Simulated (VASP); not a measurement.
# Fe: convergence, core levels, initial state

Fe, Im-3m (no. 229), 1 atom in the cell. PBEsol, core levels, initial state; PAW potentials Fe (PBE set). VASP 6.6.1.

Wanted: core level below the reference within 0.02 eV.

POSCAR:
```
Fe
1.0
   -1.4430000000      1.4430000000      1.4430000000
    1.4430000000     -1.4430000000      1.4430000000
    1.4430000000      1.4430000000     -1.4430000000
Fe
1
Direct
    0.0000000000      0.0000000000      0.0000000000
```

The series start from ENCUT (eV): 400; k mesh: 19 × 19 × 19; EDIFF (eV): 1e-7; SIGMA (eV): 0.1; ALGO: Normal. Each series keeps the choices made before it, and each single choice may use up half of a tolerance.

## ENCUT (eV)

| ENCUT (eV) | Core level below the reference, largest deviation (eV) | SCF iterations | Time (s) |
|---|---|---|---|
| 300 | 0.017 | 16 | 29 |
| 350 | 0.013 | 16 | 37 |
| 400 | 0.003 | 15 | 36 |
| 500 | 0.003 | 15 | 62 |
| 550 | 0.003 | 15 | 71 |
| 700 (reference) | 0.000 | 15 | 116 |

Chosen: 400, the loosest value from which every tighter one stays within half of the tolerance.

## k mesh

| k mesh | Core level below the reference, largest deviation (eV) | SCF iterations | Time (s) |
|---|---|---|---|
| 8 × 8 × 8 | 0.069 | 15 | 13 |
| 10 × 10 × 10 | 0.056 | 15 | 13 |
| 12 × 12 × 12 | 0.018 | 15 | 17 |
| 15 × 15 × 15 | 0.009 | 15 | 23 |
| 19 × 19 × 19 | 0.007 | 15 | 36 |
| 22 × 22 × 22 | 0.016 | 15 | 68 |
| 26 × 26 × 26 (reference) | 0.000 | 15 | 71 |

Chosen: 26 × 26 × 26; the next looser run is off by more than half of the tolerance, so convergence isn't shown beyond this value.

## EDIFF (eV)

| EDIFF (eV) | Core level below the reference, largest deviation (eV) | SCF iterations | Time (s) |
|---|---|---|---|
| 0.0001 | 0.001 | 11 | 56 |
| 1e-5 | 0.001 | 12 | 58 |
| 1e-6 | 0.001 | 12 | 59 |
| 1e-7 | 0.000 | 15 | 71 |
| 1e-8 (reference) | 0.000 | 16 | 88 |

Chosen: 0.0001.

## SIGMA (eV)

| SIGMA (eV) | Core level below the reference, largest deviation (eV) | SCF iterations | Time (s) |
|---|---|---|---|
| 0.3 | 0.006 | 11 | 74 |
| 0.2 | 0.005 | 11 | 69 |
| 0.1 | 0.004 | 11 | 56 |
| 0.05 (reference) | 0.000 | 11 | 64 |

Chosen: 0.3.

These runs use the 26 × 26 × 26 mesh, and narrower widths need denser meshes.

## ALGO

| ALGO | Core level below the reference, largest deviation (eV) | SCF iterations | Time (s) |
|---|---|---|---|
| Normal | 0.000 | 11 | 74 |
| Fast | 0.011 | 11 | 64 |
| All | 0.002 | 15 | 81 |

Chosen: Normal; no other choice that stays within half of the tolerance saves 30 % of the time.

All of these runs have EDIFF = 0.0001, as chosen above, so part of the differences may be unfinished self-consistency or another electronic state.

## All choices together

| Input | Core level below the reference, largest deviation (eV) | Time (s) |
|---|---|---|
| defaults, on a 15 × 15 × 15 mesh (naive) | 0.030 | 7.8 |
| chosen settings | 0.010 | 74 |
| reference settings throughout | 0.000 | 264 |

The chosen settings stay within the tolerance of the reference run, but the reference itself isn't shown to be converged in: k mesh.

Values of the reference run: Core level below the reference: 691.8 eV below the Fermi level.

## The input

INCAR:
```
GGA = PS
PREC = Accurate
ENCUT = 400
EDIFF = 1E-4
LREAL = False
LASPH = True
ALGO = Normal
NELM = 120
LWAVE = False
LCHARG = False
ISMEAR = 1
SIGMA = 0.3
ISPIN = 2
MAGMOM = 3
LORBIT = 11
LMAXMIX = 4
ICORELEVEL = 1
KPAR = 2
```

KPOINTS:
```
Automatic mesh
0
Gamma
  26 26 26
  0 0 0
```

Commands:
```
cat potpaw_PBE.64/Fe/POTCAR > POTCAR
mpirun -np 2 vasp_std > vasp.out
```

Limits: Levels are depths of Fe 2p below the Fermi level; at EDIFF = 0.0001 ALGO = Fast ends 0.5 times the tolerance away, so this threshold isn't safe for every algorithm.

The chosen input took VASP 6.6.1 74 s on 2 cores (AMD EPYC 7571), a shared host.
